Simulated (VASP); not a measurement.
Write the native input for VASP 6.6.1 that does the following.

- Task: work function
- Functional: PBE
- Potentials or basis: VASP PAW PBE potentials, release 64 (Si, H)
- Cutoff: 520 eV
- k mesh: 10 × 10 × 1
- Occupations: gaussian, width 0.05 eV
- Spin: no spin polarisation
- Dipole correction: yes
- Further INCAR settings: ALGO = Normal; EDIFF = 1e-07

The structure of Si8H lies in POSCAR:

```
Si8H
1.0
    3.8668983000      0.0000000000      0.0000000000
   -1.9334491000      3.3488322000      0.0000000000
    0.0000000000      0.0000000000     30.9252887400
Si H
8 1
Direct
    0.0000000000      0.0000000000      0.3583489100
    0.6666670000      0.3333330000      0.3838727100
    0.6666670000      0.3333330000      0.4604441200
    0.3333330000      0.6666670000      0.4859679200
    0.3333330000      0.6666670000      0.5625393300
    0.0000000000      0.0000000000      0.5880631300
    0.0000000000      0.0000000000      0.6646312800
    0.6666670000      0.3333330000      0.6901550900
    0.0000000000      0.0000000000      0.3098449100
```

The cell was built by a generator and needn't be a form met in nature.

These files were run (other wordings do the same):

INCAR

```
SYSTEM = Si8H
PREC     = Accurate       ! precision mode
ENCUT    = 520            ! plane-wave cutoff, eV
EDIFF    = 1E-7           ! SCF threshold, eV
ISMEAR   = 0              ! smearing method
SIGMA    = 0.05           ! smearing width, eV
LREAL    = .FALSE.        ! projectors in reciprocal space
LASPH    = .TRUE.         ! aspherical terms in the spheres
NELM     = 80             ! most SCF steps
ALGO     = Normal         ! electronic algorithm
ISIF     = 2              ! what is computed and relaxed
LWAVE    = .FALSE.        ! write WAVECAR
LCHARG   = .TRUE.         ! write CHGCAR
LDIPOL   = .TRUE.       
IDIPOL   = 3            
DIPOL    = 0.5 0.5 0.500
GGA      = PE             ! functional
LVHAR    = .TRUE.       
LVACPOTAV= .TRUE.       
KPAR     = 2
```

KPOINTS

```
Automatic mesh
0
G
  10 10 1
  0 0 0
```

Potentials or basis: VASP PAW PBE potentials, release 64 (Si, H).

Command:

```bash
$ cat potpaw_PBE.64/Si/POTCAR potpaw_PBE.64/H/POTCAR > POTCAR
$ mpirun -np 2 vasp_std > vasp.out
```

Results of the run:

* Largest force: 0.777 eV/Å
* Band gap on the k mesh: none (metal or under the smearing width)
* Work function of the upper face: 4.73 eV
* Work function of the lower face: 4.40 eV

Run time: 2.4 min on 2 MPI ranks on Intel(R) Xeon(R) Platinum 8488C (Sapphire Rapids), on a shared host, peak memory 0.52 GiB a rank.
